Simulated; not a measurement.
# TiSi: from a trial structure to a relaxed crystal

These are results of DFT PBE, scalar-relativistic, plane waves, PAW, not measurements. Cutoff 420 eV, Γ-centred k mesh, Gaussian smearing, no spin polarisation in the final step.

This is the end of a relaxation of cell and atoms.

```
CELL_PARAMETERS angstrom
1.98812 1.14784 2.29991
-1.98812 1.14784 2.29991
0.00000 -2.29569 2.29991
ATOMIC_POSITIONS crystal
Ti 0.00000 0.00000 0.00000
Si 0.50000 0.50000 0.50000
```

The zero of energy is the elements' standard structures at the same level; no fitted shifts are applied.

**Question.** What space group does it have?

**Answer.** R-3m (No. 166). Conventional cell: a = 3.976 Å, c = 6.900 Å. Ti is coordinated by 6 Si at 2.57 Å; Si is coordinated by 6 Ti at 2.57 Å.

**Question.** How far does it lie from the elements in energy?

**Answer.** -0.45 eV/atom.

**Question.** Is it a metal?

**Answer.** Yes, bands cross the Fermi level on the 18×18×18 mesh.

The final run used a 18×18×18 mesh on its 2-atom cell and 0.10 eV smearing. The k mesh leaves about 4 meV/atom of noise in metals. The cell came from a trial start, so TiSi may not exist in this structure.

Cost: 3 runs of about 3.7 core-minutes in all, on Intel Xeon Platinum 8488C (Sapphire Rapids) (shared hosts).